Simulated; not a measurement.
# GdBi (PbO-type structure)

Method: PBE+U (U_eff = 6 eV on Gd 4f), scalar-relativistic; collinear spin; PAW, 420 eV, 6×6×8 k-mesh, Gaussian smearing of 0.05 eV; PAW files: the program's generated set soft_2.

```yaml
crystal:
  lattice:
    - [5.81424, 0.00000, 0.00000]
    - [0.00000, 5.81424, 0.00000]
    - [0.00000, 0.00000, 3.52872]
  atoms:
    - { symbol: Gd, position: [0.50000, 0.00000, 0.50228] }
    - { symbol: Gd, position: [0.00000, 0.50000, 0.49772] }
    - { symbol: Bi, position: [0.00000, 0.00000, 0.00000] }
    - { symbol: Bi, position: [0.50000, 0.50000, 0.00000] }
```

This is a trial structure: such lanthanide and actinide compounds mostly take the rock-salt structure.

The geometry is fixed. Moments are started on Gd in several ways. Signs follow the order of those atoms. q is the propagation vector of an order in a doubled cell, in units of this cell's reciprocal vectors; doubled cells take an equivalent mesh or are counted from a ferromagnetic run in the same cell, unless said otherwise. Energies count from the first row, the state in which the cell was relaxed.

Task: Rank the starts by the energy at which they end, lowest first (meV/atom from the last run of the relaxation).
A. no spin polarisation
B. ferromagnetic
C. antiparallel, q = (0, 1/2, 0), signs ++--
D. antiferromagnetic in the cell, signs +-
E. antiparallel, q = (0, 0, 1/2), signs ++--

Result: B (0.0), C (9.2), E (12.5), D (19.8), A (4048.0).

```json
{"start": "ferromagnetic", "largest typed moment (μB)": "8.11*", "ΔE (meV/atom)": "0.0", "gap on the mesh (eV)": "metal", "P (GPa)": "0.0", "final spin moments (μB)": "Gd 7.37; Bi -0.06"}
{"start": "no spin polarisation", "largest typed moment (μB)": "0.00", "ΔE (meV/atom)": "4048.0", "gap on the mesh (eV)": "metal", "P (GPa)": "4.4", "final spin moments (μB)": "none"}
{"start": "antiferromagnetic in the cell, signs +-", "largest typed moment (μB)": "7.00*", "ΔE (meV/atom)": "19.8", "gap on the mesh (eV)": "metal", "P (GPa)": "0.1", "final spin moments (μB)": "Gd 7.23, -7.23"}
{"start": "antiparallel, q = (0, 0, 1/2), signs ++--", "largest typed moment (μB)": "7.00*", "ΔE (meV/atom)": "12.5", "gap on the mesh (eV)": "metal", "P (GPa)": "-0.1", "final spin moments (μB)": "Gd 7.29, -7.29"}
{"start": "antiparallel, q = (0, 1/2, 0), signs ++--", "largest typed moment (μB)": "7.00*", "ΔE (meV/atom)": "9.2", "gap on the mesh (eV)": "metal", "P (GPa)": "0.1", "final spin moments (μB)": "Gd 7.33, -7.33"}
```

A star marks runs that didn't start from the typed moments alone: they went on from the state of an earlier run.

The program noted a lower state or an instability beside: antiferromagnetic in the cell, signs +-; antiparallel, q = (0, 0, 1/2), signs ++--. The lower rows of the table may be what it saw.

The row without spin polarisation prices the pairing of the open shell's electrons, in one of several fillings that the shell can take under U, not a magnetic ordering energy.

Only orders that fit these small cells were tried, so the real crystal's order may be another.

Scalar-relativistic only: spin–orbit splittings of the heavy atoms' levels are missing. Site moments are of spin, integrated over atomic spheres.

Cost: 6 of the runs behind this (inputs of 4 to 8 atoms) took 34 s to 1.7 min of wall time each (median 49 s), on 2 threads of Arm Neoverse V2. Of these: PBE+U single point (4 runs, 4 to 8 atoms), 34 s to 1.7 min each; PBE+U fixed-volume relaxation (4 atoms), 47 s. Launch command: `dft run input.yaml --threads 2 --pin off --max-ram 2662MiB --backend cpu --events-out ev --progress --plain --runs-dir out`. This isn't a like-for-like benchmark. The hosts were shared, and the program was a development build.
